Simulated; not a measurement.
Structure optimisation: tin, hcp

The calculation used DFT, RPBE, plane waves (420 eV) with PAW, scalar-relativistic. The PAW files were generated under PBE, with cores re-solved for the functional.

k-point mesh 11×11×6, Fermi-Dirac smearing 0.1 eV, no spin polarisation. Cell and atoms relax.

Starting structure:

```yaml
crystal:
  lattice:
    - [3.4098662044, 0.0, 0.0]
    - [-1.7049331022, 2.9530307565, 0.0]
    - [0.0, 0.0, 5.5683115117]
  atoms:
    - { symbol: Sn, position: [0.3333333333, 0.6666666667, 0.25] }
    - { symbol: Sn, position: [0.6666666667, 0.3333333333, 0.75] }
hamiltonian:
  xc: rpbe
  pseudopotentials:
    kind: paw
    paw:
      Sn: "pseudopotentials/Sn.paw"
basis:
  ecutwfc: 420
  fft_grid_basis: typed
kpoints:
  mp_grid: { grid: [11, 11, 6], shift: [0, 0, 0] }
magnetization:
  spin_polarized: false
scf:
  occupations: { method: fermi_dirac, width: 0.1 }
relax:
  max_steps: 60
  f_tol: 0.01
  cell: {}
output:
  write_density: true
  write_potential: true
  elf: true
  volumetric_format: npy
```

**Question.** What cell does the relaxation end in?

**Answer.** P6_3/mmc with a = 3.411 Å, c = 5.668 Å (c/a = 1.662); 28.56 Å³ per atom against 28.03 at the start (1.9 %).

**Question.** How much energy does the relaxation gain?

**Answer.** 2.8 meV per atom.

Run time: the RPBE relaxation behind this (2 atoms in its input) needed 3 s of wall time on 2 threads of AMD EPYC 9R45 (Zen 5). Launch command: `dft run input.yaml --threads 2 --pin off --max-ram 5120MiB --backend cpu --events-out ev --progress --plain --runs-dir out`. The host was shared with other jobs. The program was a development build.
